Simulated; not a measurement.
## How settings move the G0W0 gap of CaS (CsCl type)

CaS in the CsCl-type structure, relaxed with r2SCAN; one-shot G0W0 without spin-orbit coupling. The calculation is spin-unpolarised, and the structure need not be a phase that has been made.

```
CELL_PARAMETERS angstrom
3.47687 0.00000 0.00000
0.00000 3.47687 0.00000
0.00000 0.00000 3.47687
ATOMIC_POSITIONS crystal
Ca 0.00000 0.00000 0.00000
S 0.50000 0.50000 0.50000
```

Gaps are read over the mesh points alone. G0W0 here is at a finite number of bands, screening cutoff and k mesh, not at the basis limit.
```csv
start,potentials,frequency model,mesh,empty bands,screening cutoff (eV),Kohn-Sham gap (eV),G0W0 gap (eV)
PBE,PAW,contour deformation,6×6×6,95,100,1.33,2.64
PBE,PAW,contour deformation,6×6×6,230,180,1.33,2.79
PBE,PAW,contour deformation,6×6×6,447,260,1.33,2.84
HSE06,PAW,contour deformation,6×6×6,230,180,2.26,3.13
r2SCAN,PAW,contour deformation,6×6×6,230,180,1.78,3.02
PBE0,PAW,contour deformation,6×6×6,230,180,2.96,3.34
PBE,PAW,Godby-Needs pole,6×6×6,230,180,1.33,2.76
PBE,PAW,contour deformation,8×8×8,68,80,1.34,2.58
PBE,norm-conserving,contour deformation,6×6×6,230,180,1.33,2.74
```

G0W0 moves the gap on the mesh from 1.33 eV (PBE) to 2.84 eV (direct at M). Renormalisation factors Z lie between 0.72 and 0.79.

Raising bands and cutoff together moves the gap by +0.15 eV (100 to 180 eV), then +0.05 eV (180 to 260 eV); the last step is still large, so the basis limit isn't reached. Starting from HSE06 (2.26 eV against PBE's 1.33 eV) gives 3.13 eV, +0.34 eV from G0W0@PBE at the same screening cutoff. Starting from r2SCAN (1.78 eV against PBE's 1.33 eV) gives 3.02 eV, +0.23 eV from G0W0@PBE at the same screening cutoff. Starting from PBE0 (2.96 eV against PBE's 1.33 eV) gives 3.34 eV, +0.55 eV from G0W0@PBE at the same screening cutoff. The Godby-Needs plasmon pole differs from contour deformation by -0.03 eV. Norm-conserving potentials (wave cutoff 925 eV against 420 eV) shift the quasiparticle gap by -0.05 eV and the PBE gap by 0.00 eV. r2SCAN runs take a wave cutoff of 500 eV.

The program warns that the k mesh is coarse for exact exchange in some of these runs, so their gaps aren't converged.

Cost: 9 timed runs behind this (inputs of 2 atoms) took 8.2 to 20 s of wall time each (median 11 s), on one NVIDIA H100 GPU, with 2 threads of AMD EPYC 7R13 (Zen 3). The hosts were shared with other jobs. The program was a development build.
